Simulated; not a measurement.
# The perfect zigzag graphene nanoribbon (N = 8, H edges), part 2 of 4

What gap, if any, does the zigzag graphene nanoribbon (N = 8, H edges) have, and how does it change with the functional and under strain?

DFT PBE, plane waves, PAW; relaxation of a wire's period (the session's first sound run).

So far. Step 2 (The relaxed wire): The cell's length comes to 2.464 Å with an absolute moment of 0.92 μB a cell.

## 3. The wire at its relaxed period

This step: DFT PBE, plane waves, PAW; bands of a perfect wire.

At the relaxed period the bands are computed along the axis; those that cross an energy going forward count the channels that a perfect wire would open there.

The input, input.yaml:

```yaml
crystal:
  lattice:
    - [24.76, 0.0, 0.0]
    - [0.0, 7.0, 0.0]
    - [0.0, 0.0, 2.4643296404]
  atoms:
    - { symbol: H, position: [0.139934273, 0.5, 0.0] }
    - { symbol: C, position: [0.184044532, 0.5, 0.0], spin: 0.16 }
    - { symbol: C, position: [0.298378366, 0.5, 0.0] }
    - { symbol: C, position: [0.356140307, 0.5, 0.0] }
    - { symbol: C, position: [0.471179755, 0.5, 0.0] }
    - { symbol: C, position: [0.528820176, 0.5, 0.0] }
    - { symbol: C, position: [0.643859658, 0.5, 0.0] }
    - { symbol: C, position: [0.701621631, 0.5, 0.0] }
    - { symbol: C, position: [0.815955531, 0.5, 0.0], spin: -0.16 }
    - { symbol: H, position: [0.860065821, 0.5, 0.0] }
    - { symbol: C, position: [0.211575656, 0.5, 0.5], spin: -0.07 }
    - { symbol: C, position: [0.269823218, 0.5, 0.5], spin: 0.09 }
    - { symbol: C, position: [0.384814848, 0.5, 0.5] }
    - { symbol: C, position: [0.442476724, 0.5, 0.5] }
    - { symbol: C, position: [0.55752321, 0.5, 0.5] }
    - { symbol: C, position: [0.615185106, 0.5, 0.5] }
    - { symbol: C, position: [0.7301768, 0.5, 0.5], spin: -0.09 }
    - { symbol: C, position: [0.788424389, 0.5, 0.5], spin: 0.07 }
magnetization:
  spin_polarized: true
kpoints:
  mp_grid: { grid: [1, 1, 33] }
  band_path: { path: ["Γ", Z], npoints: 50 }
scf:
  occupations: { method: fermi_dirac, width: 0.05 }
hamiltonian:
  xc: pbe
output:
  dos: { e_range: [-5, 4] }
  write_potential: true
  write_density: true
  volumetric_format: npy
  elf: true
```

The run is started by

```console
dft run input.yaml --threads 4 --pin off --max-ram 16384MiB --backend cpu --events-out ev --progress --plain --runs-dir out
```

Numbers of over 12 decimals in the logs are rounded to 6 here.

The program printed:

```text
[...]
Crystal: 18 atoms, lattice volume = 427.118 Å³
Basis set: ecut = 420 eV, 8313 PW (Γ)
Bands: 52, of which v1, the nominal top of the filled ones, is band 33 counted from 1 (32 counted from 0)
Symmetry: 4 space group operations
[...]
k-points: 17 of 33
[...]
Starting moments: Σ|m| = 0.64 μB on 6 of 18 sites
[...]
SCF iter   1: F=—  HF=-4056.492612 eV  |F-HF|=—  |Δ(HF+E_count)|=         —  Δρ=3.92e-2 (↑3.92e-2 ↓3.92e-2)  dr2=2.53e1  dr2_m=1.23e-2  M=0.000 μB ∫|m|=0.431 μB  β_m=0.30  ethr=3.10e-3  ⟨swp⟩=9.9  Hψ=9910  notcnv=0  defer=177
[...]
spin=Collinear: LDOS preconditioning applied to the charge; magnetization (m = ρ↑ − ρ↓) channel mixes plain (no charge-response kernel on spin).
SCF iter   2: F=—  HF=-4049.963672 eV  |F-HF|=—  |Δ(HF+E_count)|=    6.53e0  Δρ=2.47e-2 (↑2.47e-2 ↓2.47e-2)  dr2=9.84e0  dr2_m=1.06e-2  M=0.000 μB ∫|m|=0.490 μB  β_m=0.30  ethr=3.10e-3  ⟨swp⟩=3.4  Hψ=3585  notcnv=0  defer=396
spin-set hold released at iteration 2 (site moments show no strong build): the magnetisation degrees of freedom join the quasi-Newton model from the next iteration; the mixer history was kept
SCF iter   3: F=—  HF=-4046.238757 eV  |F-HF|=—  |Δ(HF+E_count)|=    3.72e0  Δρ=5.84e-3 (↑5.84e-3 ↓5.84e-3)  dr2=3.42e-1  dr2_m=7.77e-3  M=0.000 μB ∫|m|=0.529 μB  β_m=0.30  ethr=3.10e-3  ⟨swp⟩=3.9  Hψ=3106  notcnv=0  defer=396
[...]
SCF iter  16: F=-4046.367477 eV  HF=-4046.367477 eV  |F-HF|=2.75e-10  |Δ(HF+E_count)|=   5.06e-9  Δρ=2.87e-7 (↑2.87e-7 ↓2.51e-7)  dr2=6.40e-10  dr2_m=1.60e-10  M=-0.000 μB ∫|m|=0.920 μB  ethr=1.38e-12  ⟨swp⟩=4.2  Hψ=5423  notcnv=0
SCF 1 converged in 16 iterations: F = -4046.367477 eV  dr2 = 6.40e-10
[...]
WARN: The output density's exchange-correlation potential varies sharply where the density is thin. Do not read a vacuum level from v_tot or v_xc, or from such a field of the output density. On a cell that repeats whose density bears no net charge and no dipole along the vacuum's axis use v_es (v_loc + v_h of the components); under efield.dipole_correction with no amplitude use v_es + v_field, which holds any externa [...]
NSCF: frozen V_eff on 51 k-points
SCF converged after 16 iterations
Magnetization: -0.0000 μB (33.0000 up, 33.0000 down)
Absolute magnetization: 0.9200 μB (∫|ρ↑−ρ↓|, with the PAW one-centre terms)
[...]
Per-site moments (μB) at R_I (Å): [(-0.00213777, 0.450520), (0.055357, 0.450520), (-0.011766, 0.585999), (0.012158, 0.586607), (-0.00581676, 0.586752), (0.00581677, 0.586752), (-0.012158, 0.586607), (0.011766, 0.585999), (-0.055357, 0.450520), (0.00213776, 0.450520), (-0.023027, 0.580865), (0.030355, 0.585999), (-0.00707014, 0.586607), (0.00696919, 0.586752), (-0.00696922, 0.586752), (0.00707009, 0.586607), (-0.030355, 0.585999), (0.023027, 0.580865)]
Free energy (F): -4046.367477 eV
[...]
Internal energy: -4046.365578 eV  (E = F + TS)
E sigma→0 (E₀):  -4046.366527 eV
Entropy (-TS):   -0.001900 eV (-0.106 meV/atom)
Fermi energy:    -0.300784 eV
[...]
--- Band table (eV; the first three rows and the last of 34) ---
  k-point 0 ↑: bands = [... 29 lower, -3.7549, -3.4515, -3.4369, -2.9512, 1.8525, 2.5142, 2.7448, 2.8050, ... 15 higher]
  k-point 1 ↑: bands = [... 29 lower, -3.7359, -3.5154, -3.4632, -2.9316, 1.8485, 2.5346, 2.7664, 2.8017, ... 15 higher]
  k-point 2 ↑: bands = [... 29 lower, -3.6961, -3.6791, -3.5446, -2.8730, 1.8345, 2.5957, 2.7895, 2.8315, ... 15 higher]
  k-point 16 ↓: bands = [... 29 lower, -2.5924, -2.5628, -2.5155, -0.7710, -0.0354, 1.5674, 1.5720, 1.8695, ... 15 higher]
```

Wall time 35 s (4 threads of Intel Xeon 6975P-C (Granite Rapids), shared host); peak memory 1.6 GiB.

Numbers from this step:

```yaml
energy_at_zero_smearing: -4046.3665 eV
band_gap: 0.419 eV
```

Electronic bands along the path, in eV, zero at the Fermi level:

| point | up 32 | up 33 | up 34 | up 35 | down 32 | down 33 | down 34 | down 35 |
| --- | --- | --- | --- | --- | --- | --- | --- | --- |
| Γ | -3.14 | -2.65 | 2.15 | 2.81 | -3.14 | -2.65 | 2.15 | 2.81 |
| halfway | -2.22 | -1.35 | 1.44 | 2.36 | -2.22 | -1.35 | 1.44 | 2.36 |
| Z | -2.26 | -0.48 | 0.27 | 1.85 | -2.26 | -0.48 | 0.27 | 1.85 |

Spin density in the ca plane at fractional y = 0.500, with atoms of H and C within 0.2 Å of it.

Ten even steps from '0' (-8.15 × 1e-2 e/Å³) to '9' (8.42 × 1e-2 e/Å³), each cell a mean:
```
4444444444444
4444444444444
5544444444445
5544444444445
0144555555441
4445555555544
5554443344455
5555444444555
4444445544444
4444455554444
4444444444444
5544444444445
4444444444444
4444455554444
4444444444444
5554444444455
4444444444444
4444556655444
5444443344444
9855444444558
4444444444444
4444444444444
4444444444444
4444444444444
```
Columns run along c (2.5 Å), rows up along a (24.8 Å). Atoms in or near the plane, at fractional coordinates: H at (0.00, 0.14), C at (0.00, 0.18), C at (0.00, 0.30), C at (0.00, 0.36), C at (0.00, 0.47), C at (0.00, 0.53), C at (0.00, 0.64), C at (0.00, 0.70), C at (0.00, 0.82), H at (0.00, 0.86), C at (0.50, 0.21), C at (0.50, 0.27), C at (0.50, 0.38), C at (0.50, 0.44) and more.

Valence density in the ca plane at fractional y = 0.500, with atoms of H and C within 0.2 Å of it. It is the smooth field of the valence electrons, not physical close to the nuclei.

Values in e/Å³, 24 rows by 13 columns, each cell a mean:
```
0.0 0.0 0.0 0.0 0.0 0.0 0.0 0.0 0.0 0.0 0.0 0.0 0.0
0.0 0.0 0.0 0.0 0.0 0.0 0.0 0.0 0.0 0.0 0.0 0.0 0.0
0.2 0.2 0.1 0.1 0.0 0.0 0.0 0.0 0.0 0.0 0.1 0.1 0.2
1.8 1.5 0.9 0.5 0.3 0.2 0.1 0.1 0.2 0.3 0.5 0.9 1.5
1.6 1.7 1.7 1.6 1.5 1.4 1.3 1.3 1.4 1.5 1.6 1.7 1.7
0.3 0.3 0.5 0.7 1.1 1.6 1.9 1.9 1.6 1.1 0.7 0.5 0.3
1.1 1.2 1.4 1.5 1.7 1.8 1.7 1.7 1.8 1.7 1.5 1.4 1.2
1.9 1.8 1.4 1.0 0.6 0.4 0.4 0.4 0.4 0.6 1.0 1.4 1.8
1.8 1.8 1.7 1.5 1.3 1.2 1.0 1.0 1.2 1.3 1.5 1.7 1.8
0.4 0.5 0.6 0.9 1.3 1.7 1.9 1.9 1.7 1.3 0.9 0.6 0.5
0.9 1.0 1.1 1.3 1.6 1.8 1.8 1.8 1.8 1.6 1.3 1.1 1.0
1.9 1.8 1.5 1.1 0.8 0.6 0.5 0.5 0.6 0.8 1.1 1.5 1.8
1.9 1.9 1.7 1.4 1.1 0.9 0.8 0.8 0.9 1.1 1.4 1.7 1.9
0.6 0.6 0.8 1.0 1.4 1.7 1.9 1.9 1.7 1.4 1.0 0.8 0.6
0.7 0.7 0.9 1.1 1.5 1.8 1.9 1.9 1.8 1.5 1.1 0.9 0.7
1.9 1.8 1.6 1.3 1.0 0.8 0.7 0.7 0.8 1.0 1.3 1.6 1.8
1.9 1.8 1.6 1.2 0.9 0.7 0.6 0.6 0.7 0.9 1.2 1.6 1.8
0.8 0.9 1.0 1.3 1.5 1.8 1.9 1.9 1.8 1.5 1.3 1.0 0.9
0.5 0.5 0.7 0.9 1.3 1.7 1.9 1.9 1.7 1.3 0.9 0.7 0.5
1.8 1.8 1.7 1.5 1.3 1.1 1.0 1.0 1.1 1.3 1.5 1.7 1.8
1.5 1.2 0.7 0.4 0.2 0.1 0.1 0.1 0.1 0.2 0.4 0.7 1.2
0.1 0.1 0.0 0.0 0.0 0.0 0.0 0.0 0.0 0.0 0.0 0.0 0.1
0.0 0.0 0.0 0.0 0.0 0.0 0.0 0.0 0.0 0.0 0.0 0.0 0.0
0.0 0.0 0.0 0.0 0.0 0.0 0.0 0.0 0.0 0.0 0.0 0.0 0.0
```
Columns run along c (2.5 Å), rows up along a (24.8 Å). Atoms in or near the plane, at fractional coordinates: H at (0.00, 0.14), C at (0.00, 0.18), C at (0.00, 0.30), C at (0.00, 0.36), C at (0.00, 0.47), C at (0.00, 0.53), C at (0.00, 0.64), C at (0.00, 0.70), C at (0.00, 0.82), H at (0.00, 0.86), C at (0.50, 0.21), C at (0.50, 0.27), C at (0.50, 0.38), C at (0.50, 0.44) and more.

ELF in the ca plane at fractional y = 0.500, with atoms of H and C within 0.2 Å of it. It is the smooth field of the valence electrons, not physical close to the nuclei.

Ten even steps from '_' (0.00 × 1e-1) to '@' (9.87 × 1e-1), each cell a mean:
```
__________________________
::::..________________..::
@@@@%%##--________--##%%@@
@@@@@@%%++..____..++%%@@@@
::==##%%%%**----**%%%%##==
..::--++************++--::
--==##%%##++::::++##%%##==
++******==--::::--==******
::==**####++----++####**==
::::==++****++++****++==::
--==**####++----++####**==
==++****++--::::--++****++
--==**##**++----++**##**==
::--++**##++====++##**++--
----++**##++====++##**++--
--==**##**==----==**##**==
====****++==----==++****==
--==**####++----++####**==
::--==******++++******==--
--==**####++----++####**==
@@@@@@@@**..____..**@@@@@@
%%%%##++::________::++##%%
..________________________
__________________________
```
Columns run along c (2.5 Å), rows up along a (24.8 Å). Atoms in or near the plane, at fractional coordinates: H at (0.00, 0.14), C at (0.00, 0.18), C at (0.00, 0.30), C at (0.00, 0.36), C at (0.00, 0.47), C at (0.00, 0.53), C at (0.00, 0.64), C at (0.00, 0.70), C at (0.00, 0.82), H at (0.00, 0.86), C at (0.50, 0.21), C at (0.50, 0.27), C at (0.50, 0.38), C at (0.50, 0.44) and more.

The gap is 0.419 eV, with an absolute moment of 0.92 μB a cell.

## 4. Another level of theory, k-mesh 1×1×25

This step: DFT LDA, plane waves, PAW; bands of a perfect wire at the PBE geometry.

The atoms stay at the PBE geometry and the functional changes. At fixed atoms LDA and the gradient-corrected functionals usually give like bands; this run checks that. Against the first PBE run of this kind, the mesh along the wire has 25 points against 33.

Edit input.yaml of step 3 so:

```diff
@@ -27,3 +27,3 @@
 kpoints:
-  mp_grid: { grid: [1, 1, 33] }
+  mp_grid: { grid: [1, 1, 25] }
   band_path: { path: ["Γ", Z], npoints: 50 }
@@ -32,8 +32,2 @@
 hamiltonian:
-  xc: pbe
-output:
-  dos: { e_range: [-5, 4] }
-  write_potential: true
-  write_density: true
-  volumetric_format: npy
-  elf: true
+  xc: lda
```

The program printed:

```text
[...]
Crystal: 18 atoms, lattice volume = 427.118 Å³
Basis set: ecut = 420 eV, 8313 PW (Γ)
Bands: 52, of which v1, the nominal top of the filled ones, is band 33 counted from 1 (32 counted from 0)
Symmetry: 4 space group operations
[...]
k-points: 13 of 25
[...]
Starting moments: Σ|m| = 0.64 μB on 6 of 18 sites
[...]
SCF iter   1: F=—  HF=-3928.532787 eV  |F-HF|=—  |Δ(HF+E_count)|=         —  Δρ=3.98e-2 (↑3.98e-2 ↓3.98e-2)  dr2=2.59e1  dr2_m=1.11e-2  M=-0.000 μB ∫|m|=0.395 μB  β_m=0.30  ethr=3.10e-3  ⟨swp⟩=10.5  Hψ=7655  notcnv=0  defer=129
[...]
SCF iter  17: F=-3917.669173 eV  HF=-3917.669173 eV  |F-HF|=1.91e-11  |Δ(HF+E_count)|=   1.30e-9  Δρ=5.70e-8 (↑5.36e-8 ↓5.70e-8)  dr2=4.59e-11  dr2_m=5.00e-12  M=0.000 μB ∫|m|=0.678 μB  ethr=1.00e-12  ⟨swp⟩=2.0  Hψ=3874  notcnv=0
SCF 1 converged in 17 iterations: F = -3917.669173 eV  dr2 = 4.59e-11
[...]
SCF converged after 17 iterations
Magnetization: 0.0000 μB (33.0000 up, 33.0000 down)
Absolute magnetization: 0.6777 μB (∫|ρ↑−ρ↓|, with the PAW one-centre terms)
[...]
Per-site moments (μB) at R_I (Å): [(-0.00118757, 0.450520), (0.046930, 0.450520), (-0.00622157, 0.585999), (0.00740765, 0.586607), (-0.00281598, 0.586752), (0.00281597, 0.586752), (-0.00740768, 0.586607), (0.00622158, 0.585999), (-0.046930, 0.450520), (0.00118757, 0.450520), (-0.013325, 0.580865), (0.022097, 0.585999), (-0.00346098, 0.586607), (0.00364751, 0.586752), (-0.00364752, 0.586752), (0.00346099, 0.586607), (-0.022097, 0.585999), (0.013325, 0.580865)]
Free energy (F): -3917.669173 eV
[...]
Internal energy: -3917.661253 eV  (E = F + TS)
E sigma→0 (E₀):  -3917.665213 eV
Entropy (-TS):   -0.007921 eV (-0.440 meV/atom)
Fermi energy:    -0.594285 eV
[...]
--- Band table (eV; the first three rows and the last of 26) ---
  k-point 0 ↑: bands = [... 29 lower, -4.0206, -3.7034, -3.6745, -3.2165, 1.5362, 2.4879, 2.4943, 2.6588, ... 15 higher]
  k-point 1 ↑: bands = [... 29 lower, -3.9875, -3.8114, -3.7213, -3.1825, 1.5302, 2.4891, 2.5237, 2.6955, ... 15 higher]
  k-point 2 ↑: bands = [... 29 lower, -4.0961, -3.8885, -3.8662, -3.0807, 1.5071, 2.4680, 2.6305, 2.8060, ... 15 higher]
  k-point 12 ↓: bands = [... 29 lower, -2.8418, -2.7731, -2.7489, -0.8871, -0.4451, 1.2389, 1.2726, 1.5251, ... 15 higher]
```

It took 32 s on 4 threads; peak memory 1.6 GiB; 2.1 min of CPU time.

This step gave:

* energy at zero smearing: -3917.6652 eV
* absolute moment: 0.6777 μB
* band gap: 0.235 eV

The electronic bands at the labelled points (eV, zero at the Fermi level):

| point | up 32 | up 33 | up 34 | up 35 | down 32 | down 33 | down 34 | down 35 |
| --- | --- | --- | --- | --- | --- | --- | --- | --- |
| Γ | -3.08 | -2.62 | 2.13 | 3.08 | -3.08 | -2.62 | 2.13 | 3.08 |
| halfway | -2.19 | -1.33 | 1.45 | 2.38 | -2.19 | -1.33 | 1.45 | 2.38 |
| Z | -2.23 | -0.30 | 0.15 | 1.83 | -2.23 | -0.30 | 0.15 | 1.83 |

The gap is 0.235 eV, against 0.419 eV under PBE at the relaxed period, with an absolute moment of 0.68 μB a cell.

## 5. Another level of theory, k-mesh 1×1×25 (run 2)

This step: DFT PBEsol, plane waves, PAW; bands of a perfect wire at the PBE geometry.

The atoms stay at the PBE geometry and the functional changes. At fixed atoms LDA and the gradient-corrected functionals usually give like bands; this run checks that. Against the first PBE run of this kind, the mesh along the wire has 25 points against 33.

Edit input.yaml of step 4 so:

```diff
@@ -32,2 +32,2 @@
 hamiltonian:
-  xc: lda
+  xc: pbesol
```

The program printed:

```text
[...]
Crystal: 18 atoms, lattice volume = 427.118 Å³
Basis set: ecut = 420 eV, 8313 PW (Γ)
Bands: 52, of which v1, the nominal top of the filled ones, is band 33 counted from 1 (32 counted from 0)
Symmetry: 4 space group operations
[...]
k-points: 13 of 25
[...]
Starting moments: Σ|m| = 0.64 μB on 6 of 18 sites
[...]
k-point 0 ↑: bands = [... 29 lower, -3.8198, -3.4677, -3.4481, -3.0122, 1.7745, 2.5696, 2.7385, 2.8344, ... 15 higher]
  k-point 1 ↑: bands = [... 29 lower, -3.7867, -3.5781, -3.4948, -2.9782, 1.7679, 2.6050, 2.7327, 2.8724, ... 15 higher]
  k-point 2 ↑: bands = [... 29 lower, -3.8696, -3.6876, -3.6404, -2.8761, 1.7433, 2.7100, 2.7107, 2.9861, ... 15 higher]
  k-point 12 ↓: bands = [... 29 lower, -2.6336, -2.5693, -2.5466, -0.7812, -0.1429, 1.4712, 1.5063, 1.7512, ... 15 higher]
[key lines of the parts left out:]
SCF converged after 16 iterations
Magnetization: 0.0000 μB (33.0000 up, 33.0000 down)
Free energy (F): -3977.672304 eV
Fermi energy:    -0.370201 eV
```

Elapsed: 29 s, on 4 threads; peak memory 1.6 GiB; 1.9 min of CPU time.

The electronic bands at the labelled points (eV, zero at the Fermi level):

| point | up 32 | up 33 | up 34 | up 35 | down 32 | down 33 | down 34 | down 35 |
| --- | --- | --- | --- | --- | --- | --- | --- | --- |
| Γ | -3.08 | -2.64 | 2.14 | 2.94 | -3.08 | -2.64 | 2.14 | 2.94 |
| halfway | -2.21 | -1.34 | 1.45 | 2.38 | -2.21 | -1.34 | 1.45 | 2.38 |
| Z | -2.25 | -0.42 | 0.23 | 1.84 | -2.25 | -0.42 | 0.23 | 1.84 |

The gap is 0.366 eV, against 0.419 eV under PBE at the relaxed period, with an absolute moment of 0.84 μB a cell.

## 6. Another level of theory, cutoff 500 eV, k-mesh 1×1×25

This step: DFT r2SCAN, plane waves, PAW; bands of a perfect wire at the PBE geometry.

The atoms stay at the PBE geometry and the functional changes. r2SCAN also reads the kinetic-energy density; it often gives larger moments and wider gaps than PBE, at a higher cost. Against the first PBE run of this kind, the cutoff is 500 eV against 420 and the mesh along the wire has 25 points against 33.

Edit input.yaml of step 5 so:

```diff
@@ -32,2 +32,2 @@
 hamiltonian:
-  xc: pbesol
+  xc: r2scan
```

The program printed:

```text
[...]
Crystal: 18 atoms, lattice volume = 427.118 Å³
Basis set: ecut = 500 eV, 10911 PW (Γ), exchange–correlation on 768×216×72 points (64 copies of the dense FFT grid, shifted against one another)
Bands: 52, of which v1, the nominal top of the filled ones, is band 33 counted from 1 (32 counted from 0)
Symmetry: 4 space group operations
[...]
k-points: 13 of 25
[...]
k-point 0 ↑: bands = [... 29 lower, -3.9885, -3.6839, -3.6691, -3.1278, 2.0121, 3.0135, 3.0511, 3.2042, ... 15 higher]
  k-point 1 ↑: bands = [... 29 lower, -3.9535, -3.8017, -3.7175, -3.0918, 2.0038, 3.0436, 3.0505, 3.2422, ... 15 higher]
  k-point 2 ↑: bands = [... 29 lower, -4.1109, -3.8693, -3.8492, -2.9839, 1.9748, 3.0164, 3.1611, 3.3562, ... 15 higher]
  k-point 12 ↓: bands = [... 29 lower, -2.7173, -2.6555, -2.6486, -1.1663, 0.3465, 1.6802, 1.7205, 1.9679, ... 15 higher]
[key lines of the parts left out:]
SCF converged after 22 iterations
Magnetization: 0.0000 μB (33.0000 up, 33.0000 down)
Free energy (F): -4057.836819 eV
Fermi energy:    -0.262079 eV
```

Run time: 74 s. Hardware: 4 threads; peak memory 2.5 GiB.

The electronic bands at the labelled points (eV, zero at the Fermi level):

| point | up 32 | up 33 | up 34 | up 35 | down 32 | down 33 | down 34 | down 35 |
| --- | --- | --- | --- | --- | --- | --- | --- | --- |
| Γ | -3.41 | -2.87 | 2.27 | 3.28 | -3.41 | -2.87 | 2.27 | 3.28 |
| halfway | -2.42 | -1.50 | 1.51 | 2.51 | -2.42 | -1.50 | 1.51 | 2.51 |
| Z | -2.46 | -0.92 | 0.61 | 1.94 | -2.46 | -0.92 | 0.61 | 1.94 |

The gap is 0.859 eV, against 0.419 eV under PBE at the relaxed period, with an absolute moment of 1.71 μB a cell.

[end of part 2 of 4]

[Logs are printed without paths, hosts, clocks, repeated set-up lines and the standing remarks that a program may print on its own settings, such as how far it seeks lower states.]

[Hosts, paths, dates, database ids (printed as entryN), source tags and the programs' standing remarks are cut or masked in the printed files.]
